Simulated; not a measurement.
Method: DFT PBE, scalar-relativistic, plane waves, PAW. All cells share a 420 eV cutoff and Γ-centred k meshes spaced at most about 0.3 Å⁻¹ (about 0.25 or finer for metals, 2π included). No spin polarisation.

All energies are static (0 K, no zero-point motion).

Question: Which of these relaxed structures of Hf₃F₂ is the lowest in energy?
1.

Space group I4/mmm (No. 139). a = 3.319 Å, b = 3.319 Å, c = 15.071 Å, α = 90.00°, β = 90.00°, γ = 90.00°
| atom | site | symmetry | x | y | z |
| --- | --- | --- | --- | --- | --- |
| Hf | 4e | 4mm | 0.5000 | 0.5000 | 0.1399 |
| Hf | 2a | 4/mmm | 0.0000 | 0.0000 | 0.0000 |
| F | 4d | -4m2 | 0.0000 | 0.5000 | 0.2500 |

2.

Space group P6_3/mmc (No. 194). a = 3.215 Å, b = 3.215 Å, c = 20.937 Å, α = 90.00°, β = 90.00°, γ = 120.00°
```csv
atom,site,symmetry,x,y,z
Hf,4f,3m.,0.6667,0.3333,0.8672
Hf,2b,-6m2,0.0000,0.0000,0.7500
F,4f,3m.,0.3333,0.6667,0.9313
```

Answer: 2. The other, cell 1, lies 120 meV/atom higher. Counting F atoms around Hf (those within 1.25 times the shortest such distance or 1.15 times the sum of covalent radii; the shortest distance is added where it is long for a bond; a slash parts the counts of unlike sites): cell 2 has Hf 3/6 from 4.2 Å; cell 1 has Hf 4/8 from 4.1 Å. Both come from invented guesses.

Weakly bound directions are ill-defined at this level, which has no dispersion term (P6_3/mmc), and this can change margins and order among such cells. These runs have no spin–orbit coupling, which can matter for Hf. Cells relaxed within their symmetry can be saddle points. Some types were kept out of the candidates beforehand, so the set may lack a known form.
